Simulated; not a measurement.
Computed with an electronic-structure code, DFT PBE, scalar-relativistic, plane waves, PAW. All cells share a 420 eV cutoff and Γ-centred k meshes spaced at most about 0.3 Å⁻¹ (about 0.25 or finer for metals, 2π included). No spin polarisation.

Each guess is relaxed in cell and atoms at zero pressure, on a coarse mesh first where it starts far from rest and then on a converged one. The steps can't lower the symmetry of the start, but it can rise. Energies are static (0 K, no zero-point motion).

Two unrelaxed guesses for HfSiO4:

A.

```cif
data_structure
_symmetry_space_group_name_H-M 'C222_1'
_symmetry_Int_Tables_number 20
_cell_length_a 6.6157
_cell_length_b 6.6157
_cell_length_c 6.4969
_cell_angle_alpha 90.000
_cell_angle_beta 90.000
_cell_angle_gamma 90.000
_cell_volume 284.35
loop_
_atom_site_label
_atom_site_type_symbol
_atom_site_symmetry_multiplicity
_atom_site_Wyckoff_symbol
_atom_site_fract_x
_atom_site_fract_y
_atom_site_fract_z
_atom_site_occupancy
Hf1 Hf 4 b 0.00000 0.80134 0.25000 1
Si1 Si 4 a 0.80134 0.50000 0.00000 1
O1 O 8 c 0.67252 0.56609 0.82011 1
O2 O 8 c 0.06609 0.32748 0.57011 1
```

B.

```cif
data_structure
_symmetry_space_group_name_H-M 'P4/mmm'
_symmetry_Int_Tables_number 123
_cell_length_a 3.6906
_cell_length_b 3.6906
_cell_length_c 5.2192
_cell_angle_alpha 90.000
_cell_angle_beta 90.000
_cell_angle_gamma 90.000
_cell_volume 71.09
loop_
_atom_site_label
_atom_site_type_symbol
_atom_site_symmetry_multiplicity
_atom_site_Wyckoff_symbol
_atom_site_fract_x
_atom_site_fract_y
_atom_site_fract_z
_atom_site_occupancy
Hf1 Hf 1 a 0.00000 0.00000 0.00000 1
Si1 Si 1 d 0.50000 0.50000 0.50000 1
O1 O 4 i 0.50000 0.00000 0.25000 1
```

**Question.** Do they relax into the same structure? If not, which is lower?

**Answer.** No. A ends lower, by 0.76 eV/atom. A: C222_1 at 11.8 Å³/atom → F-43m at 23.4 Å³/atom; B: P4/mmm at 11.8 Å³/atom → P4/mmm at 9.7 Å³/atom. Counting O atoms around Hf and Si (those within 1.25 times the shortest such distance or 1.15 times the sum of covalent radii), the end of A has Hf 4, Si 4 and the end of B has Hf 8, Si 8. End of A. Conventional cell: a = 8.256 Å. Hf is surrounded by 4 O at 1.94 Å; Si is surrounded by 4 O at 1.63 Å; O is surrounded by 1 Si at 1.63 Å and 1 Hf at 1.94 Å. End of B. Conventional cell: a = 3.437 Å, c = 4.918 Å. Hf has 8 O at 2.16 Å; Si is surrounded by 8 O at 2.06 Å; around O lie 2 Si at 2.06 Å, 2 Hf at 2.16 Å, 1 O at 2.28 Å, 4 O at 2.43 Å and 1 O at 2.63 Å.

Cells without such a test can be saddle points. Shaken at random and relaxed again, the end of A came back. Neither end is the lowest form computed: that has the zircon type, space group I4_1/amd (No. 141), is reached from a cell as deposited in COD and lies 111 meV/atom below the better end. Spin–orbit coupling, which can matter for Hf, is left out. Some structure types and database cells were kept out of the candidates from the start, so a known form may be missing.
